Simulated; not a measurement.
The guess for Ta₄In was proposed by analogy with related compounds (Fmmm, No. 69). Its size is a guess.

```cif
data_structure
_symmetry_space_group_name_H-M 'Fmmm'
_symmetry_Int_Tables_number 69
_cell_length_a 3.2770
_cell_length_b 4.6340
_cell_length_c 23.1700
_cell_angle_alpha 90.000
_cell_angle_beta 90.000
_cell_angle_gamma 90.000
_cell_volume 351.85
loop_
_atom_site_label
_atom_site_type_symbol
_atom_site_symmetry_multiplicity
_atom_site_Wyckoff_symbol
_atom_site_fract_x
_atom_site_fract_y
_atom_site_fract_z
_atom_site_occupancy
Ta1 Ta 8 i 0.00000 0.00000 0.40000 1
Ta2 Ta 8 i 0.00000 0.00000 0.20000 1
In1 In 4 a 0.00000 0.00000 0.00000 1
```

Theory: DFT PBE, scalar-relativistic, plane waves, PAW. Cutoff 420 eV, Gaussian smearing, Γ-centred meshes. Cell and atoms relax first on a coarse mesh, the cell is then made exact in the group found at 0.06 to 0.08 Å, and last on a converged mesh; the steps can't lower the symmetry of their start. No spin polarisation.

A guess keeps its type if space group and coordination stay and the shape of the cell changes little (axis ratios within about 15 %, angles within 6°); the volume may change.

Question: Does it keep its structure type, or change into something else?

Answer: It keeps its type. The symmetry stays Fmmm (No. 69). The volume per atom grows by 7.7 %, from 17.6 to 18.9 Å³. The shortest distance goes from 2.84 Å (Ta–In, In–In and Ta–Ta) to 2.84 Å (Ta–Ta). Counting neighbours within 15 % of an atom's shortest distance, the start has In 8, Ta 8 and the end In 8, Ta 8.

Formation energies are uncorrected and refer to the elements' standard structures at the same level.

Question: At what energy does it end?

Answer: +0.08 eV/atom. It can't be a ground state, since the elements alone are lower.

The last run used a 12×12×12 mesh for its 5-atom cell and Gaussian smearing of 0.10 eV. These runs have no spin–orbit coupling, which can matter for Ta. A later test with randomly moved atoms came back to the same energy, though modes that don't fit the test's cell weren't probed. Another cell of the same search, in I4/mmm, lies 16 meV/atom lower, so this cell isn't the stable form at this level.

Run times: 3 of the runs behind this (PBE cell relaxation; inputs of 5 atoms) needed 20 s to 2 min of wall time each, on one thread of AMD EPYC 9R45 (Zen 5). Launch command: `dft run input.yaml --threads 1 --pin off --max-ram 2560MiB --backend cpu --events-out ev --progress --plain --runs-dir out`. The hosts were shared, and the program was a development build.
